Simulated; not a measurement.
Theory: DFT PBE, scalar-relativistic, plane waves, PAW. Cutoff 420 eV, Γ-centred meshes of about 0.25 Å⁻¹ or finer for metals and 0.3 Å⁻¹ for insulators (2π included), Gaussian smearing. No spin polarisation.

A search over trial structures of SiW7 gave this relaxed cell.

Space group P4/mmm (No. 123). a = 3.195 Å, b = 3.195 Å, c = 12.283 Å, α = 90.00°, β = 90.00°, γ = 90.00°
```
atom  site  symmetry       x       y       z
  Si    1a     4/mmm  0.0000  0.0000  0.0000
   W    2g       4mm  0.0000  0.0000  0.2423
   W    2h       4mm  0.5000  0.5000  0.3717
   W    2h       4mm  0.5000  0.5000  0.8835
   W    1b     4/mmm  0.0000  0.0000  0.5000
```

Question: Does it survive phonon and random-displacement tests?

Answer: As far as tested, yes. The phonons on a 2×2×1 q mesh of the computed 8-atom cell show no imaginary mode. (Phonon run: 10×10×4 k mesh, Gaussian smearing of 0.10 eV.) After random moves of the atoms it relaxes back. The optical modes at Γ run from 52 to 303 cm⁻¹. Around Si lie 8 W at 2.67 Å, 2 W at 2.98 Å and 4 Si at 3.20 Å; around W on a site of symmetry 4mm lie 8 W at 2.74–2.76 Å, 1 Si at 2.98 Å and 5 W at 3.17–3.20 Å; W on a second site of symmetry 4mm has 8 W at 2.75–2.76 Å and 6 W at 3.14–3.20 Å; around W on a third site of symmetry 4mm lie 4 Si at 2.67 Å, 5 W at 2.74–2.86 Å and 5 W at 3.14–3.20 Å; 1 more site not described.

These runs have no spin–orbit coupling, which can matter for W. Phonons of metals hang on the k mesh and the smearing.

Wall times, where recorded: PBE cell relaxation (8 atoms), 1.9 min on one thread; PBE phonon run, 9.2 min on 3 threads. They ran on Intel Xeon 6975P-C (Granite Rapids). Launch command of the longer: `dft run input.yaml --threads 3 --pin off --max-ram 7680MiB --backend cpu --events-out ev --progress --plain --runs-dir out`. This isn't a like-for-like benchmark. The hosts were shared, so the times are rough. The program was a development build.
